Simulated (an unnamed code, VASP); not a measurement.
**One calculation of GaN, two programs**

INCAR

```
SYSTEM = GaN
PREC = Accurate
ENCUT = 600
EDIFF = 1E-6
ISMEAR = -1
SIGMA = 0.05
LREAL = .FALSE.
LASPH = .TRUE.
NELM = 80
ALGO = Normal
ISIF = 3
LWAVE = .FALSE.
LCHARG = .FALSE.
GGA = PE
IBRION = 2
NSW = 60
EDIFFG = -0.005
```

File KPOINTS:

```
regular mesh
0
G
  17 17 17
  0 0 0
```

File POSCAR:

```
GaN
1.0
    0.0000000000      2.1670925389      2.1670925389
    2.1670925389      0.0000000000      2.1670925389
    2.1670925389      2.1670925389      0.0000000000
Ga N
1 1
Direct
    0.0000000000      0.0000000000      0.0000000000
    0.2500000000      0.2500000000      0.2500000000
```

Input for the unnamed code:

```yaml
crystal:
  lattice:
    - [0.0, 2.1670925389, 2.1670925389]
    - [2.1670925389, 0.0, 2.1670925389]
    - [2.1670925389, 2.1670925389, 0.0]
  atoms:
    - { symbol: Ga, position: [0.0, 0.0, 0.0] }
    - { symbol: "N", position: [0.25, 0.25, 0.25] }
kpoints:
  mp_grid: { grid: [17, 17, 17] }
scf:
  occupations: { method: fermi_dirac, width: 0.05 }
hamiltonian:
  xc: pbe
  pseudopotentials: { kind: paw }
output:
  forces: true
  stress: true
relax:
  f_tol: 0.005
  max_steps: 40
  cell: {}
```

Alike in both runs: task relaxation of cell and atoms; functional PBE; k mesh 17 × 17 × 17; occupations fermi-dirac, width 0.05 eV; no spin polarisation.

```csv
,VASP,unnamed code
version,VASP 6.6.1,unnamed code
potentials or method,"VASP PAW PBE potentials, release 64 (Ga_d, N)","PAW with the unnamed code's default frozen-core files, scalar-relativistic"
plane-wave cutoff (eV),600,420
valence electrons in the cell,18,18
```

```csv
,VASP,unnamed code,unnamed code less VASP
relaxed volume (Å³/atom),11.77,11.76,-0.007
relaxed cell length with the largest relative difference (Å),3.217,3.216,-0.0006
energy change over the relaxation (meV/atom),-148,-149,-1.3
```

Caveats: the volume moved by over 15 % (VASP). A k mesh can miss the band edges.

Run times:

- unnamed code: 47 s of wall time on 1 thread of an Arm Neoverse V1, started by `dft run input.yaml --threads 1 --pin off --max-ram 2048MiB --backend cpu --events-out ev --progress --plain --runs-dir out`.

Each time is that of a single run on a shared host, so it is rough. The unnamed code's time covers its whole relaxation, of 9 steps. The unnamed code was a development build.
